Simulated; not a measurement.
**A strain series on MgF2 (fluorite): uniaxial along z, other directions held**

MgF2 (fluorite), relaxed with r2SCAN in a PAW code, then strained (uniaxial along z, other directions held; changes of length per length, axes as in the cell below) with the atoms relaxed again within the symmetry that is left. The symmetry is Fm-3m (No. 225, cubic); conventional cell a = 4.923 Å, 9.94 Å³ an atom. Mg is surrounded by 8 F at 2.13 Å; F is surrounded by 4 Mg at 2.13 Å. The calculation is spin-unpolarised, and the structure need not be a phase that has been made.

```yaml
crystal:
  lattice:
    - [0.00000, 2.46134, 2.46134]
    - [2.46134, 0.00000, 2.46134]
    - [2.46134, 2.46134, 0.00000]
  atoms:
    - { symbol: Mg, position: [0.00000, 0.00000, 0.00000] }
    - { symbol: F, position: [0.25000, 0.25000, 0.25000] }
    - { symbol: F, position: [0.75000, 0.75000, 0.75000] }
```

Gaps are the least over each mesh (PBE 10×10×10, r2SCAN 10×10×10, HSE06 6×6×6 when unstrained) and the special points, which keep their unstrained names; stress is the change from the unstrained cell, compression positive.

```csv
strain (%),"gap, PBE (eV)","gap, r2SCAN (eV)","gap, HSE06 (eV)","edges, HSE06","stress along the strain, r2SCAN (GPa)","energy rise, r2SCAN (meV/atom)"
0.0,6.496,7.339,8.705,X → Γ,0.00,0.0
+1.02,6.397,7.240,8.602,X → Γ,-2.98,1.0
+2.31,6.269,7.111,8.468,X → Γ,-6.50,4.8
+5.0,5.989,6.826,8.175,X → Γ,-13.10,21.2
```

**Question.** Estimate the row for a strain of +2.36 %.

**Answer.**
```csv
strain (%),"gap, PBE (eV)","gap, r2SCAN (eV)","gap, HSE06 (eV)","edges, HSE06","stress along the strain, r2SCAN (GPa)","energy rise, r2SCAN (meV/atom)"
+2.36,6.264,7.105,8.463,X → Γ,-6.63,5.0
```

The meshes of the hybrids are coarse, so their gaps aren't converged to the digits shown.

Wall times with 3 atoms in the input: PBE single point (5 runs), 0.58 to 2.7 s each; r2SCAN single point (5 runs), 1.3 to 4.9 s each; HSE06 single point (5 runs), 9.7 to 48 s each. They ran on 4 threads of various Arm Neoverse and Intel Xeon processors (where recorded). Launch command of the longest: `dft run input.yaml --threads 4 --pin off --max-ram 3686MiB --backend cpu --events-out ev --progress --plain --runs-dir out`. Each time covers all that its run computed. Some hosts were shared with other jobs. The program was a development build.
